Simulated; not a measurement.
A simulated pattern of a form of BeH2. Kinematic powder pattern with Cu Kα radiation (1.5418 Å), neutral-atom form factors and the Lorentz–polarisation factor, no thermal motion; peaks from 8° to 90° over 1 % of the strongest.

```
2θ (°)  d (Å)  I (%)
 18.19  4.876    100
 25.84  3.448     27
 34.66  2.588    1.7
 36.87  2.438    4.0
 41.40  2.181    6.8
 50.21  1.817    2.9
 53.12  1.724    2.1
 53.84  1.703    3.0
 59.99  1.542    1.9
 60.66  1.527    3.1
 63.89  1.457    4.9
 69.50  1.353    2.1
 73.14  1.294    1.5
 76.11  1.251    1.9
 79.04  1.212    3.1
 81.36  1.183    1.1
 87.70  1.113    1.9
 89.98  1.090    1.1
```

The cell is a computed one, relaxed with DFT PBE, scalar-relativistic, plane waves, PAW, from a structure search; it needn't be the ground state.

**Question.** Which cell and structure give it?

**Answer.** Space group P4_2/mcm (No. 132), tetragonal, a = 4.876 Å, c = 3.916 Å. Be has 4 H at 1.46 Å; H has 2 Be at 1.46 Å.

```cif
data_structure
_symmetry_space_group_name_H-M 'P4_2/mcm'
_symmetry_Int_Tables_number 132
_cell_length_a 4.8764
_cell_length_b 4.8764
_cell_length_c 3.9160
_cell_angle_alpha 90.000
_cell_angle_beta 90.000
_cell_angle_gamma 90.000
_cell_volume 93.12
loop_
_atom_site_label
_atom_site_type_symbol
_atom_site_symmetry_multiplicity
_atom_site_Wyckoff_symbol
_atom_site_fract_x
_atom_site_fract_y
_atom_site_fract_z
_atom_site_occupancy
Be1 Be 2 d 0.50000 0.50000 0.25000 1
H1 H 4 i 0.65788 0.65788 0.00000 1
```

This is the computed cell; others can give like lines.

Weakly bound directions are ill-defined at this level, which has no dispersion term.

One of the runs behind this, the PBE cell relaxation (6 atoms in its input), took 3 s of wall time on one thread of Intel Xeon 6975P-C (Granite Rapids), with a peak memory of 0.39 GiB. The command was `dft run input.yaml --threads 1 --pin off --max-ram 2560MiB --backend cpu --events-out ev --progress --plain --runs-dir out`. The host was shared, and the program was a development build.
